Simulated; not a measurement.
**Eigenvalues along a path: HgSe**

```yaml
crystal:
  lattice:
    - [0.00000, 2.81320, 2.81320]
    - [2.81320, 0.00000, 2.81320]
    - [2.81320, 2.81320, 0.00000]
  atoms:
    - { symbol: Hg, position: [0.00000, 0.00000, 0.00000] }
    - { symbol: Se, position: [0.25000, 0.25000, 0.25000] }
```

The base volume is that of a database entry, with shape and atoms relaxed on PAW files at held volume, so it needn't be at zero pressure; the structure needn't be the stable phase, at rest or compressed.

Level of theory: DFT with r²SCAN, scalar-relativistic, in the program; a Γ-centred 10×10×10 k mesh, Fermi–Dirac smearing of 0.05 eV, no spin polarisation. LAPW: all electrons, basis error target 1 meV/atom.

This run: volume at 0.75 of the series' base cell.

Spin–orbit coupling is left out, which matters for the heavy atoms.

Path points, in fractions of the reciprocal vectors: Γ (0.000, 0.000, 0.000), X (-0.500, -0.500, 0.000), U (-0.375, -0.375, 0.250), K (-0.375, 0.000, 0.375), L (0.000, 0.000, 0.500), W (-0.500, -0.250, 0.250). The distance column jumps between branches of the path. Levels in eV from the Fermi level; bands 26 to 39, counted from the lowest band of the run. The gap is zero, the pressure 28.5 GPa.

```
# k(1/Å) point b26 b27 b28 b29 b30 b31 b32 b33 b34 b35 b36 b37 b38 b39
0.000 Γ -16.14 -9.34 -9.34 -9.34 -8.05 -8.05 -0.37 -0.05 -0.05 -0.05 5.41 5.41 5.41 9.41
0.186 - -16.07 -9.35 -9.29 -9.29 -8.07 -8.04 -1.33 -0.38 -0.38 0.94 4.86 5.77 5.77 10.15
0.372 - -15.88 -9.38 -9.16 -9.16 -8.13 -8.00 -2.43 -1.15 -1.15 2.05 3.93 6.65 6.65 8.90
0.558 - -15.61 -9.38 -8.97 -8.97 -8.17 -7.95 -3.60 -2.05 -2.05 2.90 3.20 7.83 7.83 8.17
0.744 - -15.33 -9.34 -8.74 -8.74 -8.09 -7.89 -4.80 -2.87 -2.87 2.78 3.23 8.41 9.20 9.20
0.931 - -15.12 -9.30 -8.54 -8.54 -7.86 -7.79 -5.93 -3.45 -3.45 2.67 3.12 9.19 10.67 10.67
1.117 X -15.05 -9.28 -8.46 -8.46 -7.84 -7.42 -6.59 -3.66 -3.66 2.68 3.00 9.64 11.63 11.63
1.183 - -15.05 -9.27 -8.46 -8.46 -7.85 -7.40 -6.61 -3.70 -3.64 2.73 3.05 9.57 11.18 11.57
1.248 - -15.05 -9.24 -8.48 -8.46 -7.86 -7.35 -6.65 -3.83 -3.58 2.83 3.22 9.37 10.67 11.38
1.314 - -15.05 -9.20 -8.50 -8.46 -7.88 -7.27 -6.74 -3.99 -3.48 2.90 3.54 9.12 10.17 11.07
1.380 - -15.05 -9.16 -8.54 -8.45 -7.90 -7.18 -6.84 -4.17 -3.35 2.97 3.96 8.85 9.70 10.68
1.446 - -15.06 -9.11 -8.58 -8.41 -7.93 -7.13 -6.92 -4.33 -3.19 3.05 4.41 8.63 9.26 10.25
1.512 U -15.07 -9.07 -8.62 -8.36 -7.96 -7.27 -6.84 -4.44 -3.00 3.13 4.80 8.50 8.85 9.84
2.195 K -15.07 -9.07 -8.62 -8.36 -7.96 -7.27 -6.84 -4.44 -3.00 3.13 4.80 8.50 8.85 9.84
2.393 - -15.16 -9.01 -8.79 -8.19 -8.04 -7.85 -6.33 -4.37 -2.32 3.32 5.26 7.84 7.86 10.10
2.590 - -15.33 -9.02 -8.95 -8.66 -8.10 -7.91 -5.49 -3.72 -1.59 3.16 5.38 6.58 7.08 10.31
2.788 - -15.59 -9.12 -9.10 -9.02 -8.12 -7.96 -4.31 -2.67 -0.92 2.55 5.44 5.97 6.47 9.82
2.985 - -15.86 -9.28 -9.23 -9.17 -8.10 -8.02 -2.92 -1.46 -0.43 1.74 4.97 5.93 6.22 10.03
3.182 - -16.06 -9.33 -9.31 -9.29 -8.07 -8.05 -1.51 -0.44 -0.14 0.85 5.09 5.55 5.77 10.31
3.380 Γ -16.14 -9.34 -9.34 -9.34 -8.05 -8.05 -0.37 -0.05 -0.05 -0.05 5.41 5.41 5.41 9.41
3.541 - -16.09 -9.33 -9.31 -9.31 -8.05 -8.05 -1.30 -0.17 -0.17 0.62 5.23 5.56 5.56 10.03
3.702 - -15.95 -9.29 -9.25 -9.25 -8.06 -8.06 -2.57 -0.49 -0.49 1.16 5.17 5.91 5.91 10.43
3.863 - -15.75 -9.17 -9.17 -9.16 -8.05 -8.05 -3.96 -0.88 -0.88 1.38 5.65 6.24 6.24 9.97
4.025 - -15.54 -9.11 -9.11 -8.87 -8.02 -8.02 -5.33 -1.26 -1.26 1.41 6.40 6.40 6.54 9.66
4.186 - -15.38 -9.07 -9.07 -8.37 -7.98 -7.98 -6.56 -1.52 -1.52 1.37 6.42 6.42 7.35 9.73
4.347 L -15.33 -9.05 -9.05 -7.96 -7.96 -7.72 -7.46 -1.62 -1.62 1.35 6.41 6.41 7.64 9.96
4.479 - -15.31 -9.05 -9.03 -8.05 -7.96 -7.64 -7.40 -1.99 -1.71 1.72 6.02 6.55 7.92 10.11
4.610 - -15.26 -9.03 -8.96 -8.17 -7.98 -7.60 -7.19 -2.75 -1.98 2.47 5.48 6.84 8.15 10.57
4.742 - -15.19 -9.00 -8.88 -8.22 -8.03 -7.56 -6.92 -3.53 -2.41 3.27 5.15 6.82 8.61 10.33
4.873 - -15.12 -8.96 -8.80 -8.22 -8.12 -7.45 -6.72 -4.14 -2.91 3.95 5.07 6.53 8.76 10.34
5.005 - -15.07 -8.93 -8.71 -8.27 -8.16 -7.24 -6.72 -4.41 -3.39 4.40 5.15 6.45 8.01 11.51
5.137 W -15.05 -8.93 -8.64 -8.35 -8.14 -7.02 -6.87 -4.43 -3.62 4.56 5.15 6.66 7.48 12.36
5.230 - -15.05 -8.96 -8.63 -8.37 -8.09 -7.00 -6.91 -4.38 -3.62 4.40 4.78 7.10 7.66 12.31
5.323 - -15.05 -9.03 -8.60 -8.41 -8.00 -7.02 -6.92 -4.23 -3.63 4.05 4.15 7.95 8.10 12.18
5.416 - -15.05 -9.13 -8.56 -8.44 -7.93 -7.16 -6.82 -4.04 -3.64 3.56 3.65 8.63 8.91 12.02
5.509 - -15.05 -9.21 -8.51 -8.45 -7.88 -7.29 -6.71 -3.85 -3.65 3.09 3.31 9.13 9.90 11.84
5.602 - -15.05 -9.26 -8.47 -8.45 -7.85 -7.39 -6.62 -3.71 -3.66 2.79 3.08 9.50 10.87 11.69
5.695 X -15.05 -9.28 -8.46 -8.46 -7.84 -7.42 -6.59 -3.66 -3.66 2.68 3.00 9.64 11.63 11.63
```

Time and hardware: the run behind this (2 atoms in its input) needed 59 s of wall time on one thread of Arm Neoverse V1, with a peak memory of 0.48 GiB. The command was `dft run input.yaml --threads 1 --pin off --max-ram 2048MiB --backend cpu --events-out ev --progress --plain --runs-dir out`. The host was shared with other jobs. The program was a development build.
